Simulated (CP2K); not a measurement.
TePt:

```
CELL_PARAMETERS angstrom
3.55919 0.00000 0.00000
0.00000 3.55919 0.00000
0.00000 0.00000 3.55919
ATOMIC_POSITIONS crystal
Pt 0.00000 0.00000 0.00000
Te 0.50000 0.50000 0.50000
```

Measurements of this composition are mostly on another form, of space group No. 166.

Base run:

| Property | Result |
| --- | --- |
| Program | CP2K 2026.2 |
| Functional | SCAN |
| Potentials or basis | POTENTIAL_UZH Pt GTH-PBE-q18, Te GTH-PBE-q6; TZVP-MOLOPT-PBE-GTH basis |
| Density cutoff | 9184 eV |
| k mesh | 8 × 8 × 8 |
| Occupations | fermi-dirac, width 0.05 eV |
| Spin | no spin polarisation |

Its results: band gap on the k mesh none (metal or under the smearing width); pressure -11.3 GPa.

Problem. The run is repeated on the same cell with these changes: functional from SCAN to BEEF-vdW. What comes out?

Solution. Band gap on the k mesh none (metal or under the smearing width); pressure -5.4 GPa.

Caveats: the potentials were made for another functional, which shifts forces and pressure; the basis of atomic orbitals isn't converged, which shifts pressures, moduli and gaps.

Wall time of the runs with 2 atoms in the input: BEEF-vdW single point, 22 s; SCAN single point, 39 s. They ran on one thread of Arm Neoverse V2. Launch command: `OMP_NUM_THREADS=1 cp2k.psmp -i tept_scf.inp -o tept_scf.out`. The times give a sense of scale, and aren't a controlled comparison. The hosts were shared with other jobs, which can slow a run.
